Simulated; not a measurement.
Run, In2S3

Input file of the program:

```yaml
crystal:
  lattice:
    - [6.782672, 0.0, 0.0]
    - [-3.391336, 5.873966, 0.0]
    - [-3.391336, 1.957985, 6.091847]
  atoms:
    - { symbol: In, position: [0.35007, 0.64993, 0.05021] }
    - { symbol: In, position: [0.14993, 0.85007, 0.44979] }
    - { symbol: In, position: [0.64993, 0.35007, 0.94979] }
    - { symbol: In, position: [0.85007, 0.14993, 0.55021] }
    - { symbol: S, position: [0.5526, 0.75, 0.75] }
    - { symbol: S, position: [0.25, 0.0526, 0.75] }
    - { symbol: S, position: [0.9474, 0.4474, 0.75] }
    - { symbol: S, position: [0.4474, 0.25, 0.25] }
    - { symbol: S, position: [0.75, 0.9474, 0.25] }
    - { symbol: S, position: [0.0526, 0.5526, 0.25] }
  symmetry: { tolerance: 0.0003 }
kpoints:
  mp_grid: { grid: [6, 6, 6], shift: [0, 0, 0] }
magnetization:
  spin_polarized: false
scf:
  occupations: { method: fermi_dirac, width: 0.1345 }
  lower_state_search: "off"
  max_iter: 200
hamiltonian:
  pseudopotentials: { kind: paw }
  xc: pbe
basis:
  ecutwfc: 420
  fft_grid_basis: typed
output:
  forces: true
  stress: true
  eigenvalues: true
  bader: true
  populations: true
  elf: true
  write_potential: true
  volumetric_format: npy
  dos:
    e_range: [-12, 8]
    de: 0.05
    projected: { site_lists: { In: [In], S: [S] } }
checkpoint:
  read: saved_state
```

The saved state is an earlier solution for the same cell, perhaps on another mesh. 

Output (shortened):

```
Warning: crystal.lattice misses the space group found at crystal.symmetry.tolerance 3.0e-4 in a digit that the deck types, which is why this is a warning: making the lattice exact moves one of its numbers by a whole unit of that number's last typed decimal, or more. The operation that it misses by the most changes a squared length by the fraction 1.05e-6.
band count auto-derived: 55 (N_el = 88.0; filled up to band 44; 54 by the electrons, moments and atoms)
Pseudopotentials: kind: paw
Pseudopotential: In, paw, valence charge 13, recommended cutoff 420 eV (normal), In.paw
Pseudopotential: S, paw, valence charge 6, recommended cutoff 420 eV (normal), S.paw
Functional definition: PBE
  exchange = pbe_x(kappa = kappa, mu = beta*pi^2/3)
  correlation = pbe_c(beta = beta)
Crystal: 10 atoms, lattice volume = 242.706 Å³
Basis set: ecut = 420 eV, 4737 PW (Γ), exchange–correlation on 96×96×100 points (8 copies of the dense FFT grid, shifted against one another)
Bands: 55, of which v1, the nominal top of the filled ones, is band 44 counted from 1 (43 counted from 0)
Symmetry: 12 space group operations
Space group: R-3c (ITA 167), of the structure as read, at distance tolerance 1.9e-3 Å
k-points: 32 of 216
Initial density: read from a saved state, or passed on in memory by an earlier SCF of this step, an earlier step, the calling program or the single point that the run made first
Functional: x = pbe(κ = 0.804, μ = 0.2195), c = pbe(β = 0.0667)
SCF iter   1: F=—  Δρ=4.05e-4  dr2=5.51e-4
SCF iter   2: F=—  Δρ=1.96e-4  dr2=8.98e-5
SCF iter   3: F=—  Δρ=4.85e-5  dr2=5.39e-6
SCF iter   4: F=—  Δρ=1.06e-5  dr2=2.60e-7
SCF iter   5: F=-27808.8771 eV  Δρ=3.06e-6  dr2=2.68e-8
Free energy (F): -27808.8771 eV
Harris-Foulkes:  -27808.8771 eV  (|F-HF|=9.85e-8)
Internal energy: -27808.8611 eV  (E = F + TS)
E sigma→0 (E₀):  -27808.8691 eV
Entropy (-TS):   -0.0160 eV (-1.604 meV/atom)
Fermi energy:    6.2832 eV
--- Per-component energies (eV) ---
  E_band       = -256.5010
  E_kinetic    = 1602.8540
  E_local      = -6095.3321  (includes V_loc(G=0)·N_el)
  E_nonlocal   = 1646.3775
  E_hartree    = 2380.1982
  E_xc         = -1434.7376
  E_vxc        = -910.4900  (∫ρ·V_xc dr)
  E_paw        = -20232.7546  (= ΣΔE_a)
  E_vpaw       = -1260.3065  (= ΣTr[D̂ρ^β])
  E_aug_tail   = 0.0001  (compensation charges beyond the density's cutoff)
  E_ewald      = -5675.4666
  E_smearing   = -0.0160  (= −TS)
--- Forces (eV/Å), atoms counted from 1 ---
  atom   1  In     0.0000     0.0000     0.1482
  atom   2  In     0.0000     0.0000    -0.1482
  atom   3  In     0.0000     0.0000    -0.1482
  atom   4  In     0.0000     0.0000     0.1482
  atom   5  S     -0.0909     0.0000     0.0000
  atom   6  S      0.0455    -0.0788     0.0000
  atom   7  S      0.0455     0.0788     0.0000
  atom   8  S      0.0909     0.0000     0.0000
  atom   9  S     -0.0455     0.0788     0.0000
  atom  10  S     -0.0455    -0.0788     0.0000
--- Stress (GPa, compression-positive) ---
       -3.5367       0.0000       0.0000
        0.0000      -3.5367       0.0000
        0.0000       0.0000      -2.9617
  P = ⅓ Tr σ = -3.3450 GPa (-33.450 kbar)
--- Bader charges: 10 sites ---
  site symbol  charge [e]  shift [e]
     0     In      1.3019     0.0018
     1     In      1.3019     0.0018
     2     In      1.3019     0.0018
     3     In      1.3020     0.0018
     4      S     -0.8680     0.0012
     5      S     -0.8680     0.0012
     6      S     -0.8680     0.0012
     7      S     -0.8680     0.0012
     8      S     -0.8680     0.0012
     9      S     -0.8680     0.0012
```

Origin: a known structure type with other elements, at an estimated volume, so it need not be a known compound.

Timing: the run behind this (10 atoms in its input) took 2.1 min of wall time on one thread (processor not recorded). The program was a development build.
